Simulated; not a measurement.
GeF (chair-type functionalised monolayer) was relaxed with 4 functionals, cell and atoms free, the symmetry of the start kept (meshes: PBE 12×12×1, r2SCAN 6×6×1, PBEsol 6×6×1, LDA 6×6×1). All values are calculated for a non-magnetic cell, which may be hypothetical.

The PBE result:
```cif
data_structure
_symmetry_space_group_name_H-M 'P 1'
_symmetry_Int_Tables_number 1
_cell_length_a 4.2858
_cell_length_b 4.2858
_cell_length_c 31.7708
_cell_angle_alpha 90.000
_cell_angle_beta 90.000
_cell_angle_gamma 120.000
_cell_volume 505.38
loop_
_atom_site_label
_atom_site_type_symbol
_atom_site_fract_x
_atom_site_fract_y
_atom_site_fract_z
_atom_site_occupancy
Ge1 Ge 0.33333 0.66667 0.32394 1
Ge2 Ge 0.66667 0.33333 0.30557 1
F1 F 0.33333 0.66667 0.37970 1
F2 F 0.66667 0.33333 0.24981 1
```
The sheet repeats along a and b alone.

In-plane lattice: a = 4.286 Å, b = 4.286 Å, γ = 120.0°; thickness between the outer nuclei 4.13 Å. Ge has 1 F at 1.77 Å and 3 Ge at 2.54 Å; F has 1 Ge at 1.77 Å.

(1) How does the cell change with LDA?

(2) How does the cell change with r2SCAN?

(3) Held at the r2SCAN cell, what mean stress do LDA and PBE find, and does its sign point to their own minimum?

Answers

(1) a = 4.174 Å; the area differs by -5.2 % from PBE's. Around Ge lie 1 F at 1.74 Å and 3 Ge at 2.47 Å; around F lie 1 Ge at 1.74 Å.

(2) a = 4.171 Å; the area differs by -5.3 % from PBE's. Ge has 1 F at 1.74 Å and 3 Ge at 2.48 Å; F has 1 Ge at 1.74 Å.

(3) Not in every case. LDA -0.38 N/m, and its relaxed area is +0.1 % from r2SCAN's; PBE +1.21 N/m, and its relaxed area is +5.6 % from r2SCAN's. Compression counts positive, so a positive stress asks for a larger cell. For LDA the signs differ: the stress is read with the atoms held, and they move too when that functional relaxes the cell.

Wall times with 4 atoms in the input: LDA single point, 13 s; PBE band structure, 22 s; LDA relaxation, 41 s; PBEsol relaxation, 42 s; r2SCAN relaxation, 2.2 min; PBE relaxation, 2.3 min. They ran on 4 threads of Intel Xeon at 2.5 GHz (Skylake/Cascade Lake). Launch command: `dft run input.yaml --threads 4 --pin off --max-ram 5529MiB --backend cpu --events-out ev --progress --plain --runs-dir out`. Each time covers all that its run computed. The hosts were shared, and the program was a development build.
